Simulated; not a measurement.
The calculation used DFT PBE, scalar-relativistic, plane waves, PAW. Settings: cutoff 420 eV, Γ-centred meshes spaced at most about 0.3 Å⁻¹, and about 0.25 Å⁻¹ or finer for metals (2π included), Gaussian smearing. No spin polarisation in the final relaxations.

These are static total energies at zero pressure. All come from trial cells, and lower structures may exist.

Question: Which of these relaxed structures of Sc2SnS is the lowest in energy?
A. Space group P-3m1 (No. 164), trigonal, a = 3.545 Å, c = 7.749 Å. Sc is surrounded by 3 S at 2.54 Å, 3 Sn at 3.13 Å and 9 Sc at 3.54–3.64 Å; Sn is surrounded by 6 Sc at 3.13 Å, 6 Sn at 3.54 Å and 2 S at 3.87 Å; around S lie 6 Sc at 2.54 Å, 6 S at 3.54 Å and 2 Sn at 3.87 Å.
B. Space group P-6m2 (No. 187), hexagonal, a = 3.549 Å, c = 7.711 Å. Around Sc lie 3 S at 2.61 Å, 3 Sn at 3.04 Å, 1 Sc at 3.22 Å and 6 Sc at 3.55 Å; Sn has 6 Sc at 3.04 Å and 6 Sn at 3.55 Å; S has 6 Sc at 2.61 Å.
C. Space group P4/mmm (No. 123), tetragonal, a = 3.968 Å, c = 5.618 Å. Around Sc on its first site lie 4 Sn at 2.81 Å and 2 S at 2.81 Å; Sc on its second site has 4 S at 2.81 Å and 2 Sn at 2.81 Å; Sn is surrounded by 6 Sc at 2.81 Å; S has 6 Sc at 2.81 Å.
D. Space group P4/mmm (No. 123), tetragonal, a = 4.961 Å, c = 3.770 Å. Sc is surrounded by 2 S at 2.48 Å, 4 Sn at 3.12 Å and 4 Sc at 3.51 Å; Sn is surrounded by 8 Sc at 3.12 Å; around S lie 4 Sc at 2.48 Å.

Answer: B. It has space group P-6m2 (No. 187); the next, A, with space group P-3m1 (No. 164), lies 29 meV/atom higher. Counting Sc or Sn atoms around S (for each partner element, those within 1.25 times its shortest distance or 1.15 times the sum of covalent radii, where it is the nearest in units of that sum or under 1.3), the lowest and the next both have S 6.

For metals, differences of a few meV/atom aren't resolved. Cells relaxed within their symmetry can be saddle points. Some types were kept out of the candidates beforehand, so the set may lack a known form.

Cost: 4 of the runs behind this (PBE cell relaxation; inputs of 4 atoms) took 2.6 to 5.3 min of wall time each, on one thread of Intel Xeon at 2.5 GHz (Skylake/Cascade Lake). Launch command: `dft run input.yaml --threads 1 --pin off --max-ram 2560MiB --backend cpu --events-out ev --progress --plain --runs-dir out`. The hosts were shared, and the program was a development build.
